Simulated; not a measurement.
An input:

```yaml
crystal:
  lattice:
    - [0.0, 1.8983558704, 1.8983558704]
    - [1.8983558704, 0.0, 1.8983558704]
    - [1.8983558704, 1.8983558704, 0.0]
  atoms:
    - { symbol: Ru, position: [0.0, 0.0, 0.0] }
hamiltonian:
  xc: lda
  pseudopotentials:
    kind: paw
    paw:
      Ru: "pseudopotentials/Ru.paw"
basis:
  ecutwfc: 420
  fft_grid_basis: typed
kpoints:
  mp_grid: { grid: [16, 16, 16], shift: [0, 0, 0] }
magnetization:
  spin_polarized: false
scf:
  occupations: { method: fermi_dirac, width: 0.1 }
  lower_state_search: "off"
output:
  stress: true
```

Output

```
Warning: the record states the generating functional pbe (its physics header spells it `PBE`), which answers neither for hamiltonian.xc's functional nor for the lda family's — results may be inconsistent (PPs are generated against a specific XC)
Engine: dft, aarch64-unknown-linux-gnu
Pseudopotentials: kind: paw
Pseudopotential: Ru, paw, valence charge 16, recommended cutoff 420 eV (normal) 
Functional definition: SPW92
  exchange = slater_x
  correlation = pw_c
Crystal: 1 atoms, lattice volume = 13.682 Å³
Basis set: ecut = 420 eV, 283 PW (Γ)
Bands: 12, of which v1, the nominal top of the filled ones, is band 8 counted from 1 (7 counted from 0)
Symmetry: 48 space group operations
Space group: Fm-3m (ITA 225), of the structure as read, at distance tolerance 2.4e-5 Å
k-points: 145 of 4096
Non-local potential: Ru, projectors of the file, l = 0: 3, l = 1: 2, l = 2: 2, l = 3: 1
PAW form: soft (Blöchl's): semilocal exchange-correlation on the pseudo side does not see the compensation charge
PAW frozen core: Ru, regenerated for the run's functional, and the local potential with it (the file was generated under x = pbe(κ = 0.804, μ = 0.2195149727645171), c = pbe(β = 0.06672455060314922))
PAW one-centre angular grid: Ru, 590 points (default); XC on 64 Gauss nodes
Initial density: superposition of atomic densities (neutral atoms: chi_scale 0, normalization atom), corrected by the library's trained network
Initial wavefunctions: pseudopotential atomic-orbital guess
Functional: x = slater, c = lda
SCF iter   1: F=—  HF=-5758.169440 eV  |F-HF|=—  |Δ(HF+E_count)|=         —  Δρ=8.93e-3  dr2=3.83e-3  ethr=1.77e-3  ⟨swp⟩=5.0  Hψ=9795  notcnv=0
SCF iter   2: F=—  HF=-5758.167802 eV  |F-HF|=—  |Δ(HF+E_count)|=   1.64e-3  Δρ=3.57e-3  dr2=3.45e-4  ethr=2.40e-5  ⟨swp⟩=2.3  Hψ=4019  notcnv=0
SCF iter   3: F=—  HF=-5758.167805 eV  |F-HF|=—  |Δ(HF+E_count)|=   3.61e-6  Δρ=1.51e-3  dr2=5.60e-5  ethr=2.15e-6  ⟨swp⟩=1.9  Hψ=2361  notcnv=0
SCF iter   4: F=—  HF=-5758.167816 eV  |F-HF|=—  |Δ(HF+E_count)|=   1.05e-5  Δρ=1.13e-4  dr2=5.43e-7  ethr=3.50e-7  ⟨swp⟩=2.0  Hψ=2825  notcnv=0
iter 5 did not close the SCF: its close was put off for the readings that it lacked (scf_convergence_deferred on its scf_iter line)
SCF iter   5: F=-5758.167816 eV  HF=-5758.167816 eV  |F-HF|=5.80e-8  |Δ(HF+E_count)|=   1.67e-7  Δρ=2.53e-5  dr2=7.91e-8  ethr=3.39e-9  ⟨swp⟩=2.5  Hψ=2808  notcnv=0
SCF iter   6: F=-5758.167816 eV  HF=-5758.167816 eV  |F-HF|=5.37e-9  |Δ(HF+E_count)|=   2.15e-8  Δρ=7.90e-6  dr2=7.56e-9  ethr=4.94e-10  ⟨swp⟩=2.1  Hψ=5797  notcnv=0
SCF 1 converged in 6 iterations: F = -5758.167816 eV  dr2 = 7.56e-9
SCF converged after 6 iterations
Free energy (F): -5758.167816 eV
Harris-Foulkes:  -5758.167816 eV  (|F-HF|=5.37e-9)
Internal energy: -5758.131279 eV  (E = F + TS)
E sigma→0 (E₀):  -5758.149547 eV
Entropy (-TS):   -0.036537 eV (-36.537 meV/atom)
Fermi energy:    22.931186 eV
--- Per-component energies (eV) ---
  E_band       = -60.152313
  E_kinetic    = 513.933867
  E_local      = -1270.083296  (includes V_loc(G=0)·N_el)
  E_nonlocal   = 348.382574
  E_hartree    = 405.486615
  E_xc         = -189.392129
  E_vxc        = -238.712058  (∫ρ·V_xc dr)
  E_paw        = -3341.259658  (= ΣΔE_a)
  E_vpaw       = -224.649889  (= ΣTr[D̂ρ^β])
  E_aug_tail   = -0.000245  (compensation charges beyond the density's cutoff)
  E_ewald      = -2225.770692
  E_core_change = 0.571685  (= ΣΔE_core)
  E_smearing   = -0.036537  (= −TS)
  E_closure    = -0.000000  (closes the sum)
  Σ components = -5758.167816   (vs F -5758.167816, Δ=0.00e0)
--- Stress (GPa, compression-positive) ---
      -12.886227       0.000000      -0.000000
        0.000000     -12.886227      -0.000000
        0.000000      -0.000000     -12.886227
  P = ⅓ Tr σ = -12.8862 GPa (-128.862 kbar)
```

The run behind this took 0.78 s of wall time on 2 threads of Arm Neoverse V2. The host was shared with other jobs. The program was a development build.
